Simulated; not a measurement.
Level of theory: DFT PBE, scalar-relativistic, plane waves, PAW. All cells share a 420 eV cutoff and Γ-centred k meshes spaced at most about 0.3 Å⁻¹ (about 0.25 or finer for metals, 2π included). No spin polarisation.

These are static total energies at zero pressure.

Two relaxed structures of Sb2O:

A.

```
Sb O
1.0
    -1.57781    1.57781    5.86480
     1.57781   -1.57781    5.86480
     1.57781    1.57781   -5.86480
Sb O
2 1
Direct
  0.63040 0.63040 0.00000
  0.36960 0.36960 0.00000
  0.00000 0.00000 0.00000
```

B.

```
Sb O
1.0
     6.56195    0.00000    0.00000
     0.00000    6.56195    0.00000
     0.00000    0.00000    3.12014
Sb O
4 2
Direct
  0.21988 0.21988 0.00000
  0.78012 0.78012 0.00000
  0.71988 0.28012 0.50000
  0.28012 0.71988 0.50000
  0.00000 0.00000 0.00000
  0.50000 0.50000 0.50000
```

**Question.** Which would you expect to be lower, and how large is the difference?

**Answer.** B is lower, by 292 meV/atom. A has space group I4/mmm (No. 139), 19.5 Å³/atom and no gap on its mesh; B has space group P4_2/mnm (No. 136), 22.4 Å³/atom and no gap. Counting O atoms around Sb (those within 1.25 times the shortest such distance or 1.15 times the sum of covalent radii, 1.27 where that leaves under three; the shortest distance is added where it exceeds 1.18 times the sum of covalent radii), A has Sb 4 from 2.7 Å and B has Sb 1. In A, around Sb lie 4 O at 2.71 Å and 5 Sb at 3.06–3.16 Å; O has 8 Sb at 2.71 Å and 4 O at 3.16 Å. In B, around Sb lies 1 O at 2.04 Å; O has 2 Sb at 2.04 Å. Both come from invented guesses.

No dispersion correction is applied, so the spacing and binding between layers, chains or molecules are poorly described (I4/mmm, P4_2/mnm), and this can change margins and order among such cells. Spin–orbit coupling, which can matter for Sb, is left out. Cells relaxed within their symmetry can be saddle points.
